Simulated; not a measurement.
The calculation used an electronic-structure code, DFT PBE, scalar-relativistic, plane waves, PAW. Several structures of RbGe2 were relaxed, and the powder pattern of one of them was computed from 10° to 70° in 2θ (λ = 1.5406 Å; lines under 1 % are left out).

Cu Kα1 powder pattern (kinematic, no thermal factors).
2θ (°) (relative intensity): 14.07 (19), 24.35 (38), 28.36 (48), 31.68 (19), 33.17 (5), 36.19 (100), 43.03 (8), 43.12 (1), 44.19 (4), 47.61 (23), 49.90 (3), 54.18 (8), 55.46 (28), 56.35 (27), 56.57 (4), 58.32 (6), 58.68 (6), 66.10 (4), 66.17 (1), 69.09 (1), 69.61 (7)

Problem. Which structure gives it?
A.

```cif
data_structure
_symmetry_space_group_name_H-M 'P4/mmm'
_symmetry_Int_Tables_number 123
_cell_length_a 3.6328
_cell_length_b 3.6328
_cell_length_c 13.0629
_cell_angle_alpha 90.000
_cell_angle_beta 90.000
_cell_angle_gamma 90.000
_cell_volume 172.40
loop_
_atom_site_label
_atom_site_type_symbol
_atom_site_symmetry_multiplicity
_atom_site_Wyckoff_symbol
_atom_site_fract_x
_atom_site_fract_y
_atom_site_fract_z
_atom_site_occupancy
Rb1 Rb 2 h 0.50000 0.50000 0.20290 1
Ge1 Ge 2 g 0.00000 0.00000 0.59625 1
Ge2 Ge 1 d 0.50000 0.50000 0.50000 1
Ge3 Ge 1 a 0.00000 0.00000 0.00000 1
```

B.

```cif
data_structure
_symmetry_space_group_name_H-M 'R-3m:H'
_symmetry_Int_Tables_number 166
_cell_length_a 5.7928
_cell_length_b 5.7928
_cell_length_c 9.5106
_cell_angle_alpha 90.000
_cell_angle_beta 90.000
_cell_angle_gamma 120.000
_cell_volume 276.39
loop_
_atom_site_label
_atom_site_type_symbol
_atom_site_symmetry_multiplicity
_atom_site_Wyckoff_symbol
_atom_site_fract_x
_atom_site_fract_y
_atom_site_fract_z
_atom_site_occupancy
Rb1 Rb 3 b 0.33333 0.66667 0.16667 1
Ge1 Ge 6 c 0.33333 0.66667 0.53706 1
```

C.

```cif
data_structure
_symmetry_space_group_name_H-M 'I4/mmm'
_symmetry_Int_Tables_number 139
_cell_length_a 3.8169
_cell_length_b 3.8169
_cell_length_c 12.5762
_cell_angle_alpha 90.000
_cell_angle_beta 90.000
_cell_angle_gamma 90.000
_cell_volume 183.22
loop_
_atom_site_label
_atom_site_type_symbol
_atom_site_symmetry_multiplicity
_atom_site_Wyckoff_symbol
_atom_site_fract_x
_atom_site_fract_y
_atom_site_fract_z
_atom_site_occupancy
Rb1 Rb 2 a 0.00000 0.00000 0.00000 1
Ge1 Ge 4 d 0.00000 0.50000 0.25000 1
```

Solution. C. Its strongest line, at 2θ = 36.19°, has d = λ/(2 sin θ) = 2.480 Å and is the (1 1 2) reflection of the conventional I4/mmm cell with a = 3.817 Å, c = 12.576 Å. The others have their strongest lines at 32.1° (A); 30.8° (B).

The cells needn't be stable.
